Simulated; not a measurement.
Phonon spectrum of InGa5P6

Computed with DFT PBE, scalar-relativistic, plane waves, PAW. Cutoff 420 eV, 8×8×2 k-points (Γ-centred), fixed occupations. No spin polarisation. Phonons by linear response, acoustic sum rule imposed.

The cell, relaxed at this level:
```xyz
12
Lattice="3.9406 0.0000 0.0000 0.0000 3.9406 0.0000 0.0000 0.0000 16.7986" Properties=species:S:1:pos:R:3 pbc="T T T"
In    1.9703    1.9703    8.3993
Ga    0.0000    0.0000   11.3471
Ga    0.0000    0.0000    5.4514
Ga    1.9703    1.9703    2.7246
Ga    0.0000    0.0000    0.0000
Ga    1.9703    1.9703   14.0739
P     1.9703    0.0000    6.8006
P     0.0000    1.9703    4.0870
P     1.9703    0.0000    1.3622
P     0.0000    1.9703   15.4364
P     1.9703    0.0000   12.7116
P     0.0000    1.9703    9.9980
```

It was reached by relaxing an invented guess, and it needn't be the stable form of this composition. The q mesh is coarse, so values between its points are rough.

Force constants from linear response on a 2×2×1 q mesh.

Question: Is the structure dynamically stable on the q mesh?

Answer: Yes, on this mesh: no mode is imaginary. Between the mesh points the interpolation dips to 19i cm⁻¹.

Question: Give the frequencies (cm⁻¹) at the zone-boundary points of high symmetry (interpolated where a point lies off the q mesh).

Answer:
```csv
point,q,frequencies
X,0.000 0.500 0.000,57 76 76 82 84 85 91 91 92 92 118 118 167 178 197 202 211 211 308 319 321 326 326 326 327 328 333 334 335 336 348 351 352 352 362 363
M,0.500 0.500 0.000,74 88 88 100 108 110 114 115 116 116 127 127 197 197 214 214 233 233 307 308 309 310 331 333 333 333 334 334 335 335 336 341 356 359 362 362
Z,0.000 0.000 0.500,34 34 36 36 51 54 71 71 85 85 95 95 101 101 145 155 213 225 310 310 330 330 334 334 335 335 336 336 337 337 345 345 360 362 368 370
R,0.000 0.500 0.500,57 72 75 77 85 86 90 91 100 101 111 112 171 185 192 193 213 215 308 319 321 323 324 326 333 333 334 334 335 336 342 343 358 359 360 361
A,0.500 0.500 0.500,74 90 90 104 105 107 109 109 116 116 132 132 194 194 218 218 231 231 304 304 319 319 320 323 333 333 333 333 335 335 343 350 352 352 363 364
```

The PBE phonon run behind this took 43 min of wall time on 4 threads of AMD EPYC 7R43 (Zen 3), with a peak memory of 5 GiB. Launch command: `dft run input.yaml --threads 4 --pin off --max-ram 8192MiB --backend cpu --events-out ev --progress --plain --runs-dir out`. The host was shared, so the time is rough. The program was a development build.
